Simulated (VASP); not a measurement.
The system is MoAs2.

```
Mo As
1.0
     0.00000    3.00686    3.00686
     3.00686    0.00000    3.00686
     3.00686    3.00686    0.00000
Mo As
1 2
Direct
  0.00000 0.00000 0.00000
  0.25000 0.25000 0.25000
  0.75000 0.75000 0.75000
```

Measurements of this composition are mostly on another form, of space group No. 12.

The cell isn't the ideal one: cell and atoms relaxed from a first guess.

```yaml
Program: VASP 6.6.1
Task: relaxation of cell and atoms
Functional: PBE
Potentials_or_basis: VASP PAW PBE potentials, release 64 (Mo_sv, As)
Cutoff: 600 eV
k_mesh: 11 × 11 × 11
Occupations: fermi-dirac, width 0.05 eV
Spin: no spin polarisation
```

At the start: pressure 8.2 GPa; volume 18.12 Å³/atom.

Question: Where does the relaxation end?

Answer: Over 16 steps the energy falls by 27.8 meV/atom and the volume is 19.26 Å³/atom (+6.3 %); space group Fm-3m (No. 225, to 0.05 Å).

Step by step:
| step | energy change (eV) | largest force (eV/Å) | pressure (GPa) | volume (Å³) |
| --- | --- | --- | --- | --- |
| 1 | 0.0000 | 0.0000 | 8.20 | 54.37 |
| 2 | 0.0162 | 0.0000 | -7.15 | 62.00 |
| 3 | -0.0834 | 0.0000 | -0.09 | 57.85 |
| 4 | -0.0834 | 0.0000 | 0.06 | 57.78 |
| 5 | -0.0834 | 0.0000 | 0.06 | 57.78 |
| 6 | -0.0834 | 0.0000 | 0.06 | 57.78 |
| 7 | -0.0834 | 0.0000 | 0.06 | 57.78 |
| 8 | -0.0834 | 0.0000 | 0.06 | 57.78 |
| 9 | -0.0834 | 0.0000 | 0.06 | 57.78 |
| 10 | -0.0834 | 0.0000 | 0.06 | 57.78 |
| 11 | -0.0834 | 0.0000 | 0.06 | 57.78 |
| 12 | -0.0834 | 0.0000 | 0.05 | 57.78 |
| 13 | -0.0834 | 0.0000 | 0.05 | 57.78 |
| 14 | -0.0834 | 0.0000 | 0.05 | 57.78 |
| 15 | -0.0834 | 0.0000 | 0.05 | 57.79 |
| 16 | -0.0834 | 0.0000 | 0.04 | 57.79 |

Final structure:
```yaml
crystal:
  lattice:
    - [0.00000, 3.06863, 3.06863]
    - [3.06863, 0.00000, 3.06863]
    - [3.06863, 3.06863, 0.00000]
  atoms:
    - { symbol: Mo, position: [0.00000, 0.00000, 0.00000] }
    - { symbol: As, position: [0.25000, 0.25000, 0.25000] }
    - { symbol: As, position: [0.75000, 0.75000, 0.75000] }
```

Cost: the PBE cell relaxation behind this (3 atoms in its input) took 3.6 min of wall time on one MPI rank of Intel Xeon 6975P-C (Granite Rapids). Launch command: `mpirun -np 1 vasp_std > vasp.out`. The host was shared with other jobs.
